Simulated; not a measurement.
# MoOS: the cell at several levels of theory

The task here is to estimate one member of a computed series from the others.

The runs shown are made with an electronic-structure code. PAW datasets, plane waves, zero pressure. All values are calculated for a non-magnetic cell, which may be hypothetical.

**The cell**

The sheet's in-plane cell has a = 3.151 Å, b = 3.151 Å (γ = 120.0°), and its outermost atoms lie 3.08 Å apart along the normal. Near Mo stand 3 S at 2.38 Å and 3 O at 2.38 Å; near O stand 3 Mo at 2.38 Å; near S stand 3 Mo at 2.38 Å.

Structure file:

```
CELL_PARAMETERS angstrom
3.15061 0.00000 0.00000
-1.57530 2.72851 0.00000
0.00000 0.00000 18.00000
ATOMIC_POSITIONS crystal
Mo 0.33333 0.66667 0.50000
O 0.66667 0.33333 0.58545
S 0.66667 0.33333 0.41455
```
Periodic in the plane only; c spans the vacuum.

The first run:

input.yaml

```yaml
crystal:
  lattice:
    - [3.15060965, 0.0, 0.0]
    - [-1.575304825, 2.7285079943, 0.0]
    - [0.0, 0.0, 18.0]
  atoms:
    - { symbol: Mo, position: [0.3333333333, 0.6666666667, 0.5] }
    - { symbol: O, position: [0.6666666667, 0.3333333333, 0.5854496056] }
    - { symbol: S, position: [0.6666666667, 0.3333333333, 0.4145503944] }
  periodic: [true, true, false]
kpoints:
  mp_grid: { grid: [12, 12, 1] }
hamiltonian:
  xc: pbe
scf:
  occupations: { method: fermi_dirac, width: 0.02 }
relax:
  f_tol: 0.005
  cell: {}
output:
  write_density: true
  write_potential: true
  elf: true
  volumetric_format: npy
```

The run is started by

```console
$ dft run input.yaml --threads 4 --pin off --max-ram 5529MiB --backend cpu --events-out ev --progress --plain --runs-dir out
```

Steps of the session up to this table: Relaxation with PBE; Relaxation with r2SCAN; PBEsol: cell and atoms; Relaxation with LDA; HSE06: cell and atoms.

One table of the session follows, with a row left open; its other results are not shown here.

```
 level  a (Å)  area (Å²/atom)
   PBE  3.000           2.598
r2SCAN      ?               ?
PBEsol  2.964           2.536
   LDA  2.946           2.506
 HSE06  2.967           2.540
```

**Question.** Estimate the row for r2SCAN.

The run gave: a (Å): 2.991; area (Å²/atom): 2.582. In the column «a (Å)» it lies between HSE06 (2.967) and PBE (3.000).

In words: The first relaxation changed the area by -9.3 % from the start. The area runs from LDA (least) to PBE (most), a spread of 3.7 %, or 1.8 % in length if all axes shared it alike. The meshes differ: PBE 12×12×1, r2SCAN 12×12×1, PBEsol 12×12×1, LDA 12×12×1, HSE06 6×6×1.

Caveats from the session: Warnings in the runs' records: xc potential rough in thin density, slab cell height set.

Wall time of the runs with 3 atoms in the input: LDA relaxation, 15 s; PBEsol relaxation, 18 s; PBE relaxation, 36 s; r2SCAN relaxation, 38 s; HSE06 relaxation, 3.1 min. They ran on 4 threads of Intel Xeon Platinum 8259CL (Skylake/Cascade Lake). Each time covers all that its run computed. The hosts were shared with other jobs. The program was a development build.
